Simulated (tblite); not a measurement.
## YP: one setting at a time in tblite

Simulated with tblite 0.8.0. This is a test of settings. The cell was built from a prototype and was relaxed with r2SCAN in plane waves (unnamed code). Not every such cell is a known phase. All runs are without spin polarisation.

Space group F-43m (No. 216), cubic; a = 6.290 Å in the conventional setting, 31.10 Å³ an atom. Y has 4 P at 2.72 Å; P has 4 Y at 2.72 Å.

The base run uses GFN2-xTB on a cluster of 64 atoms.

```python
import json
from ase import Atoms
from ase.build import make_supercell
from ase.units import Bohr, GPa, Hartree
from tblite.interface import Calculator

atoms = Atoms(['Y', 'P'],
              cell=[[0.0, 3.14489561, 3.14489561], [3.14489561, 0.0, 3.14489561], [3.14489561, 3.14489561, 0.0]],
              scaled_positions=[[0.0, 0.0, 0.0], [0.25, 0.25, 0.25]],
              pbc=True)
cluster = make_supercell(atoms, [[-2, 2, 2], [-2, -2, 2], [2, -2, 2]])
calc = Calculator('GFN2-xTB', cluster.numbers, cluster.positions / Bohr, lattice=cluster.cell[:] / Bohr, periodic=cluster.pbc)
calc.set('temperature', 0.02 / Hartree)
calc.set('max-iter', 150)
res = calc.singlepoint()
levels = res.get('orbital-energies') * Hartree
nv = round(res.get('orbital-occupations').sum() / 2)
cells = len(cluster) // len(atoms)
out = {'energy_per_cell': res.get('energy') * Hartree / cells, 'homo': levels[nv - 1], 'lumo': levels[nv],
       'stress': (-res.get('virial') * Hartree / cluster.get_volume() / GPa).tolist(), 'charges': res.get('charges')[:len(atoms)].tolist(), 'electrons': 2 * nv / cells}
json.dump(out, open('results.json', 'w'))
for key, value in out.items():
    print(key, value)
```

Command: `python run.py`. It took 8.7 s on 1 thread of Arm Neoverse V2 (shared host), peak memory 0.14 GiB.

It converged with a gap of 0.14 eV and a pressure of 3.88 GPa (positive in compression). xTB was fitted to molecules, so gaps, charges and pressures of solids can be far off.

Each further run moved one setting: temperature (electronic temperature in eV); accuracy (scale of the thresholds); mixer-damping (damping of the charge mixer); cluster (size of the cluster in conventional cells). Changes are from the base run, which isn't itself converged in every setting; energies of another Hamiltonian, functional, basis or charge aren't compared, and those at a high electronic temperature are mostly its entropy term.

| setting | how it ended | gap change (eV) | energy change (meV/atom) | pressure change (GPa) | time (s) |
| --- | --- | --- | --- | --- | --- |
| temperature = 0.001 | converged | 0.00 | 0.5 | -0.03 | 8.1 |
| accuracy = 10.0 | converged | 0.00 | 0.0 | 0.00 | 4.9 |
| accuracy = 0.01 | converged | 0.00 | 0.0 | 0.00 | 11 |
| mixer-damping = 1.0 (poor on purpose) | not converged | – | – | – | 17 |
| cluster = 1x1x1 (poor on purpose) | converged | 0.15 | 528.9 | -3.65 | 0.92 |

temperature = 0.001 changes nothing that matters here. accuracy = 10.0 changes nothing that matters here. accuracy = 0.01 changes nothing that matters here. With mixer-damping = 1.0 the cycle ended unconverged.

The end of the log, shortened, for mixer-damping = 1.0:

```
    142     -122.3955981993  -9.1392032E-07   1.2989448E-04
    143     -122.3955985857  -3.8641760E-07   1.1685725E-04
    144     -122.3955985762   9.4772048E-09   1.1723439E-04
    145     -122.3955986598  -8.3559428E-08   1.1245838E-04
    146     -122.3955983575   3.0229316E-07   1.1888275E-04
    147     -122.3955983848  -2.7329264E-08   1.1673500E-04
    148     -122.3955987954  -4.1061391E-07   1.0656422E-04
    149     -122.3955990237  -2.2823777E-07   9.7642320E-05
    150     -122.3955990705  -4.6845727E-08   9.5539351E-05
------------------------------------------------------------
 total:                                  16.242 sec
tblite.exceptions.TBLiteRuntimeError: SCF not converged in 150 cycles
```
